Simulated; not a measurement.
Method: DFT PBE, scalar-relativistic, plane waves, PAW. Cutoff 420 eV, Γ-centred meshes of about 0.25 Å⁻¹ or finer for metals and 0.3 Å⁻¹ for insulators (2π included), Gaussian smearing. No spin polarisation.

Structures of In₂SiS₅, relaxed with PBE:

A.

```
In Si S
1.0
     5.70411   -2.84374    0.00000
     5.70411    2.84374    0.00000
    -4.98582    0.00000    6.63165
In Si S
2 1 5
Cartesian
  3.6513 -0.0367 1.4139
  2.7711 -0.0367 5.2178
  5.7041 2.7200 0.0000
  1.0132 1.6614 4.8406
  5.4092 1.6614 1.7910
  3.2112 -1.4582 3.3158
  7.2656 -1.5446 0.6252
  -0.8432 -1.5446 6.0065
```

B.

```
In Si S
1.0
     3.63649    0.00000    0.00000
    -1.81825    3.14929    0.00000
     0.00000    0.00000   17.12538
In Si S
2 1 5
Direct
  0.33333 0.66667 0.39266
  0.66667 0.33333 0.60733
  0.00000 0.00000 0.00000
  0.66667 0.33333 0.92793
  0.33333 0.66667 0.07207
  0.66667 0.33333 0.31423
  0.33333 0.66667 0.68577
  0.00000 0.00000 0.50000
```

C.

```
In Si S
1.0
     2.60418   -6.26543    0.00000
     2.60418    6.26543    0.00000
     0.00000    0.00000   11.52238
In Si S
4 2 10
Cartesian
  2.6042 4.3739 10.7021
  2.6042 4.3739 6.5815
  2.6042 -4.3739 4.9409
  2.6042 -4.3739 0.8203
  2.6042 -3.8777 8.6418
  2.6042 3.8777 2.8806
  2.6042 -5.5281 10.1290
  2.6042 -5.5281 7.1546
  2.6042 -2.3327 10.3615
  2.6042 -2.3327 6.9220
  2.6042 5.5281 4.3678
  2.6042 5.5281 1.3934
  2.6042 2.3327 4.6003
  2.6042 2.3327 1.1608
  2.6042 2.8226 8.6418
  2.6042 -2.8226 2.8806
```

With PBE the energies per atom relative to A are: B +139 meV, C +178 meV.

**Question.** What do the differences become with r2SCAN (500 eV) at these PBE geometries?

**Answer.** The order stays A < B < C.

```
cell  group  coarse PBE screen (meV/atom, to 10)  PBE, fine mesh (meV/atom)  r2SCAN at the PBE cell (meV/atom)  r2SCAN pressure (GPa)  gap PBE (eV)  gap r2SCAN (eV)
   A     C2                                    0                          0                                  0                   -1.8          1.47             1.87
   B  P-3m1                                  160                        139                                142                   -1.7          0.69             0.99
   C   Cmcm                                  200                        178                                182                   -1.8          0.65             1.10
```

Energies count from A, gaps are read on the mesh, and pressure is positive in compression.

Weakly bound directions are ill-defined at this level, which has no dispersion term (P-3m1), and this can change margins and order among such cells. Kohn–Sham gaps at this level usually fall short of measured ones. With atoms moved at random, A came back. B and C had no clear such test and can be saddle points.

Wall-clock times, where recorded: r2SCAN single point (3 runs, 8 to 16 atoms), 41 s to 3.8 min each on one thread; PBE cell relaxation (3 runs, 8 to 16 atoms), 2.8 to 20 min each on one thread; PBE phonon run, 28 min on 3 threads. They ran on Arm Neoverse V1. Launch command of the longest: `dft run input.yaml --threads 3 --pin off --max-ram 7680MiB --backend cpu --events-out ev --progress --plain --runs-dir out`. This isn't a like-for-like benchmark. The hosts were shared with other jobs. The program was a development build.
